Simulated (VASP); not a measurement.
Set up this calculation in VASP 6.6.1, as the native input.

- Task: single point
- Functional: PBE
- Potentials or basis: VASP PAW PBE potentials, release 64 (Mg, B)
- Cutoff: 520 eV
- k mesh: 12 × 12 × 8
- Occupations: gaussian, width 0.1 eV
- Spin: no spin polarisation
- Dipole correction: no
- Further INCAR settings: ALGO = Fast; EDIFF = 1e-07; NBANDS = 17

The structure of MgB2 lies in POSCAR:

```
MgB2
1.0
    3.9597119002      0.0000000030      0.0000000000
   -1.9798559527      3.4292110957      0.0000000000
    0.0000000000      0.0000000000      4.5928144396
Mg B
2 4
Direct
    0.3333333333      0.6666666667      0.2500000000
    0.6666666667      0.3333333333      0.7500000000
    0.0000000000      0.0000000000      0.0000000000
    0.0000000000      0.0000000000      0.5000000000
    0.3333333333      0.6666666667      0.7500000000
    0.6666666667      0.3333333333      0.2500000000
```

The cell was built by a generator and needn't be a form met in nature.

These files were run (other wordings do the same):

INCAR

```
SYSTEM = MgB2
ALGO     = Fast           ! electronic algorithm
EDIFF    = 1E-7           ! SCF threshold, eV
ENCUT    = 520            ! plane-wave cutoff, eV
GGA      = PE             ! functional
ISIF     = 2              ! what is computed and relaxed
ISMEAR   = 0              ! smearing method
LASPH    = .TRUE.         ! aspherical terms in the spheres
LCHARG   = .FALSE.        ! write CHGCAR
LREAL    = .FALSE.        ! projectors in reciprocal space
LWAVE    = .FALSE.        ! write WAVECAR
NBANDS   = 17             ! bands
NELM     = 60             ! most SCF steps
PREC     = Accurate       ! precision mode
SIGMA    = 0.1            ! smearing width, eV
```

KPOINTS

```
k-points
0
G
  12 12 8
  0 0 0
```

Potentials or basis: VASP PAW PBE potentials, release 64 (Mg, B).

Launch:

```console
$ cat potpaw_PBE.64/Mg/POTCAR potpaw_PBE.64/B/POTCAR > POTCAR
$ mpirun -np 1 vasp_std > vasp.out
```

Results of the run:

```yaml
Pressure: -0.1 GPa
Band_gap_on_the_k_mesh: none (metal or under the smearing width)
```

Run time: 68 s on 1 thread of Intel(R) Xeon(R) Platinum 8559C (Emerald Rapids), on a shared host, peak memory 0.23 GiB.
